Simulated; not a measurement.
Equation of state of iron, diamond

The calculation used DFT, revPBE, plane waves (420 eV) with PAW, scalar-relativistic. (PAW data from PBE, frozen cores regenerated.)

The cell is scaled uniformly from the relaxed one, with fractional coordinates and shape fixed. Energies are extrapolated to zero smearing, pressures are those at the given smearing. Magnetic state: spin not included. Spin polarisation is off; a magnetic state may lie lower.

| V (Å³/atom) | E − E₀ (meV/atom) | P (GPa) |
| --- | --- | --- |
| 12.984 | 118.5 | 24.77 |
| 13.574 | 47.7 | 14.62 |
| 14.165 | 10.4 | 6.50 |
| 14.755 | 0.0 | -0.02 |
| 15.345 | 11.1 | -5.24 |
| 15.935 | 39.5 | -9.43 |
| 16.525 | 81.7 | -12.78 |

**Question.** Fit a third-order Birch-Murnaghan equation.

**Answer.** V₀ = 14.72 Å³/atom, B₀ = 147 GPa, B₀′ = 4.5.

Run times: 7 timed runs behind this (revPBE equation of state; inputs of 2 atoms) needed 1.4 to 2.2 s of wall time each (median 1.5 s), on 2 threads of Arm Neoverse V1. The hosts were shared, and the program was a development build.
